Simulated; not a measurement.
# 4 guesses for SnW2 and where they end

Level of theory: DFT PBE, scalar-relativistic, plane waves, PAW. All cells share a 420 eV cutoff and Γ-centred k meshes spaced at most about 0.3 Å⁻¹ (about 0.25 or finer for metals, 2π included). No spin polarisation in the final relaxations.

Each guess was relaxed in cell and atoms at zero pressure, within the symmetry of its start. Temperature and zero-point effects are left out. Coordination counts all near atoms (those within 1.25 times the shortest distance at each site; a plus sign parts nearer from farther groups; a slash parts the counts of unlike sites).

```tsv
guess	made from	start group	V start (Å³/atom)	end group	V end (Å³/atom)	coordination at the end	gap on mesh (eV)	E over the lowest end (meV/atom)
1	FeSi2 type	P4/mmm	18.5	?	?	?	?	?
2	Be2Cu type	Fd-3m	20.3	Fd-3m (cubic Laves (C15))	18.7	Sn 16, W 6+6	0	181
3	Cr2As type	P4/nmm	18.1	P4/nmm (Cu2Sb)	20.0	Sn 9, W 9/4+8	0	0
4	BaAu2 type	P6/mmm	22.3	P6/mmm	18.4	Sn 14, W 3+8	0	458
```

Guess 1 as it starts:

```
Sn W
1.0
     3.07478    0.00000    0.00000
     0.00000    3.07478    0.00000
     0.00000    0.00000    5.87462
Sn W
1 2
Direct
  0.00000 0.00000 0.00000
  0.50000 0.50000 0.27000
  0.50000 0.50000 0.73000
```

Problem. Predict the end of this guess and its energy over the lowest end.

Solution. It ends in space group P4/mmm (No. 123), with a = 2.832 Å, c = 7.154 Å, 19.1 Å³/atom and no gap. It lies 0.68 eV/atom over the lowest end, above guess 4 and so the highest of the set. Counting all near atoms, this end has Sn 12, W 1+8 and the lowest (guess 3) has Sn 9, W 9/4+8.

```
CELL_PARAMETERS angstrom
2.83216 0.00000 0.00000
0.00000 2.83216 0.00000
0.00000 0.00000 7.15401
ATOMIC_POSITIONS crystal
Sn 0.00000 0.00000 0.00000
W 0.50000 0.50000 0.32613
W 0.50000 0.50000 0.67387
```

Energies over the elements count from the elements' standard structures at the same level, with no fitted energy shifts. The references include grey tin.

Problem. Is the lowest end bound against the elements?

Solution. No: its formation energy is +0.46 eV/atom. The separate elements lie lower, so it is unstable against them.

Spin–orbit coupling, which can matter for W, is left out. Cells relaxed within their symmetry can be saddle points. A lower structure may well exist outside this small set. Some types were kept out of the candidates beforehand, so the set may lack a known form.

Run times: 4 of the runs behind this (PBE cell relaxation; inputs of 3 to 6 atoms) needed 42 s to 3.6 min of wall time each, on one thread of Arm Neoverse V1. Launch command: `dft run input.yaml --threads 1 --pin off --max-ram 2560MiB --backend cpu --events-out ev --progress --plain --runs-dir out`. The hosts were shared with other jobs. The program was a development build.
